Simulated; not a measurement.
# BaCo2P2 (I4/mmm): equation of state

The task here is to estimate one member of a computed series from the others.

Method: DFT LDA, scalar-relativistic, plane waves, PAW.

### The starting structure

The structure is tetragonal, space group I4/mmm (No. 139). The conventional cell has a = 3.655 Å, b = 3.655 Å, c = 12.389 Å, α = 90.00°, β = 90.00°, γ = 90.00°. Ba (site symmetry 4/mmm) has 8 P at 3.22 Å and 8 Co at 3.60 Å and 4 Ba at 3.65 Å as nearest neighbours. Co (site symmetry -4m2) is surrounded by 4 P at 2.17 Å. Around P (site symmetry 4mm) lie 4 Co at 2.17 Å.

Coordinates:

```xyz
5
Lattice="-1.8273 1.8273 6.1944 1.8273 -1.8273 6.1944 1.8273 1.8273 -6.1944" Properties=species:S:1:pos:R:3 pbc="T T T"
Ba    0.0000    0.0000    0.0000
Co    0.0000    1.8273    3.0972
Co    1.8273    0.0000    3.0972
P     0.0000    0.0000    8.1222
P     0.0000    0.0000    4.2665
```

This cell comes from an earlier session at LDA: 16.547 Å³/atom at 0.01 GPa, on a 16×16×16 mesh.

Volume factors to run: 0.980, 1.020, 0.960, 1.040.

Set-up of the first run:

Contents of input.yaml:

```yaml
crystal:
  lattice:
    - [-1.8150579502, 1.8150579502, 6.1527972825]
    - [1.8150579502, -1.8150579502, 6.1527972825]
    - [1.8150579502, 1.8150579502, -6.1527972825]
  atoms:
    - { symbol: Ba, position: [0.0, 0.0, 0.0] }
    - { symbol: Co, position: [0.75, 0.25, 0.5] }
    - { symbol: Co, position: [0.25, 0.75, 0.5] }
    - { symbol: P, position: [0.6556131471, 0.6556131471, 0.0] }
    - { symbol: P, position: [0.3443868529, 0.3443868529, 0.0] }
basis:
  ecutwfc: 420
  ecutrho_ratio: 4
kpoints:
  mp_grid: { grid: [16, 16, 16] }
hamiltonian:
  xc: lda
scf:
  occupations: { method: gaussian, width: 0.05 }
output:
  forces: true
  stress: true
  eigenvalues: true
relax:
  f_tol: 0.01
  max_steps: 40
  cell: { stress_tol: 0.1, fix: [volume] }
```

Started as:

```bash
$ dft run input.yaml --threads 4 --pin off --max-ram 10240MiB --backend cpu --events-out ev --progress --plain --runs-dir out
```

Steps of the session up to this table: Volume × 0.980; At 1.020 of the relaxed volume; Scaling the volume by 0.960; Volume × 1.040.

One table of the session follows, with a row left open; its other results are not shown here.

It belongs to the step «Energy and pressure against volume». 

| volume (Å³/atom) | energy (meV/atom) | pressure (GPa) |
| --- | --- | --- |
| 15.885 | 9.10 | 4.63 |
| 16.216 | ? | ? |
| 16.547 | 0.00 | 0.01 |
| 16.878 | 2.00 | -1.89 |
| 17.209 | 7.70 | -3.59 |

**Question.** Estimate the row for volume (Å³/atom) = 16.216.

Worked estimate for «energy (meV/atom)». A straight line through the neighbours (15.885, 9.10) and (16.547, 0.00) gives 9.10 + (0.00 − 9.10) × (16.216 − 15.885) / (16.547 − 15.885) = 4.55; a parabola fitted to 3 rows on both sides gives 2.37.

The run gave: energy (meV/atom): 2.18; pressure (GPa): 2.20. In «energy (meV/atom)» the line misses by +2.37 and the parabola by +0.19.

Wall time of the runs with 5 atoms in the input, where recorded: LDA fixed-volume relaxation (4 runs), 59 to 64 s each; LDA single point, 80 s. They ran on 4 threads of Arm Neoverse V1. This isn't a like-for-like benchmark. The hosts were shared with other jobs. The program was a development build.
